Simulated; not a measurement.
Put In2Ga3As3 in P3m1 (No. 156): In on 1b and 1a; Ga on 1b, 1a and 1c; As on 1b, 1c and 1a. The guess for In2Ga3As3 was proposed by analogy with related compounds.

Level of theory: DFT PBE, scalar-relativistic, plane waves, PAW. Cutoff 420 eV, Γ-centred mesh, Gaussian smearing, no spin polarisation.

Energies over the elements count from the elements' standard structures at the same level, with no fitted energy shifts.

Task: Predict the relaxed structure.

Result:

Space group P3m1 (No. 156). a = 3.996 Å, b = 3.996 Å, c = 15.033 Å, α = 90.00°, β = 90.00°, γ = 120.00°
```json
{"atom": "In", "site": "1b", "symmetry": "3m.", "x": "0.3333", "y": "0.6667", "z": "0.8753"}
{"atom": "In", "site": "1a", "symmetry": "3m.", "x": "0.0000", "y": "0.0000", "z": "0.7210"}
{"atom": "Ga", "site": "1b", "symmetry": "3m.", "x": "0.3333", "y": "0.6667", "z": "0.2575"}
{"atom": "Ga", "site": "1a", "symmetry": "3m.", "x": "0.0000", "y": "0.0000", "z": "0.0233"}
{"atom": "Ga", "site": "1c", "symmetry": "3m.", "x": "0.6667", "y": "0.3333", "z": "0.4799"}
{"atom": "As", "site": "1b", "symmetry": "3m.", "x": "0.3333", "y": "0.6667", "z": "0.0906"}
{"atom": "As", "site": "1c", "symmetry": "3m.", "x": "0.6667", "y": "0.3333", "z": "0.3139"}
{"atom": "As", "site": "1a", "symmetry": "3m.", "x": "0.0000", "y": "0.0000", "z": "0.5375"}
```

In on its first site is surrounded by 3 Ga at 3.21 Å, 1 As at 3.24 Å, 3 In at 3.27 Å and 6 In at 4.00 Å; In on its second site is surrounded by 1 As at 2.76 Å and 3 In at 3.27 Å; Ga on its first site has 4 As at 2.46–2.51 Å; As on its first site is surrounded by 4 Ga at 2.51–2.52 Å and 1 In at 3.24 Å; 4 more sites not described. Another local minimum with the same sites may exist.

Task: And its energy and gap?

Result: The energy over the elements is −0.13 eV/atom and the gap on the 12×12×2 mesh of the 8-atom cell is 0 eV (a metal).

The last run used Gaussian smearing of 0.10 eV. The reference form of As is held partly by dispersion forces, which this level lacks. A later test with randomly moved atoms led to a structure 63 meV/atom lower, so this end is a saddle point or a shallow minimum. Another cell of the same search, in R3m, lies 63 meV/atom lower, so this cell isn't the stable form at this level.

Time and hardware: 3 of the runs behind this (PBE cell relaxation; inputs of 8 atoms) took 53 s to 9.8 min of wall time each, on one thread of Intel Xeon 6975P-C (Granite Rapids). Launch command: `dft run input.yaml --threads 1 --pin off --max-ram 2560MiB --backend cpu --events-out ev --progress --plain --runs-dir out`. The hosts were shared, and the program was a development build.
